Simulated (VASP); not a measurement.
# AlN: G0W0 on LDA

AlN, Fm-3m (no. 225), 2 atoms in the cell. LDA, GW; PAW potentials Al_GW, N_GW (LDA set).

GW scheme: G0W0; Iterations: 1; Orbital cutoff (eV): 700; Response cutoff (eV): 400; Empty bands, in units of the plane waves under the response cutoff: 2; Frequency points: 96.

## Input

INCAR.step1:
```
PREC = Accurate
ENCUT = 700
ISMEAR = 0
SIGMA = 0.05
LASPH = T
LREAL = F
GGA = CA
ALGO = Normal
EDIFF = 1E-8
NELM = 150
LWAVE = T
LCHARG = F
KPAR = 4
```

INCAR.step2, as INCAR.step1 but for:
```
- ALGO = Normal
- NELM = 150
+ ALGO = Exact
+ NELM = 1
+ ISTART = 1
+ NBANDS = 612
+ LOPTICS = T
```

INCAR.step3:
```
PREC = Accurate
ENCUT = 700
ISMEAR = 0
SIGMA = 0.05
LASPH = T
LREAL = F
GGA = CA
ALGO = EVGW0
NBANDS = 612
NBANDSGW = 8
ENCUTGW = 400
NOMEGA = 96
PRECFOCK = Normal
ISTART = 1
LWAVE = F
LCHARG = F
NELMGW = 1
KPAR = 4
```

KPOINTS:
```
Automatic mesh
0
Gamma
  6 6 6
  0 0 0
```

POSCAR:
```
AlN
1.0
    0.0000000000      2.0345180000      2.0345180000
    2.0345180000      0.0000000000      2.0345180000
    2.0345180000      2.0345180000      0.0000000000
Al N
1 1
Direct
    0.5000000000      0.5000000000      0.5000000000
    0.0000000000      0.0000000000      0.0000000000
```

Commands (each step's output is kept before the next begins):
```
cat potpaw_LDA.64/Al_GW/POTCAR potpaw_LDA.64/N_GW/POTCAR > POTCAR
cp INCAR.step1 INCAR
mpirun -np 4 vasp_std > vasp.out
cp INCAR.step2 INCAR
mpirun -np 4 vasp_std > vasp.out
cp INCAR.step3 INCAR
mpirun -np 4 vasp_std > vasp.out
```

## Result

- Quasiparticle gap on the mesh (eV): 6.21
- Gap of the starting point on the mesh (eV): 4.27
- Quasiparticle gap at the zone centre (eV): 7.15
- Starting gap at the zone centre (eV): 5.50
- Correction of the gap between the band edges on the mesh (eV): 1.94
- Shift of the valence top (eV): -0.96
- Shift of the conduction bottom (eV): 0.98
- Z of the valence top at the zone centre: 0.79

Levels near the gap:

| k point | band | start (eV) | quasiparticle (eV) |
|---|---|---|---|
| 0 0 0 | 1 | -8.85 | -10.57 |
| 0 0 0 | 2 | 8.39 | 7.43 |
| 0 0 0 | 3 | 8.39 | 7.43 |
| 0 0 0 | 4 | 8.39 | 7.43 |
| 0 0 0 | 5 | 13.88 | 14.58 |
| 0 0 0 | 6 | 20.35 | 21.37 |
| 0 0 0 | 7 | 20.35 | 21.37 |
| 0 0 0 | 8 | 20.35 | 21.37 |
| 0.5 0.5 0 | 1 | -4.60 | -6.30 |
| 0.5 0.5 0 | 2 | 1.10 | -0.13 |
| 0.5 0.5 0 | 3 | 5.62 | 4.48 |
| 0.5 0.5 0 | 4 | 5.62 | 4.48 |
| 0.5 0.5 0 | 5 | 12.66 | 13.64 |
| 0.5 0.5 0 | 6 | 13.62 | 14.38 |
| 0.5 0.5 0 | 7 | 22.05 | 23.32 |
| 0.5 0.5 0 | 8 | 25.06 | 26.37 |

Limits: this is another structure than the stable one of the compound.

VASP 6.6.1 took 664 s on 4 cores (Intel Xeon 6975P-C (Granite Rapids)), a shared host.
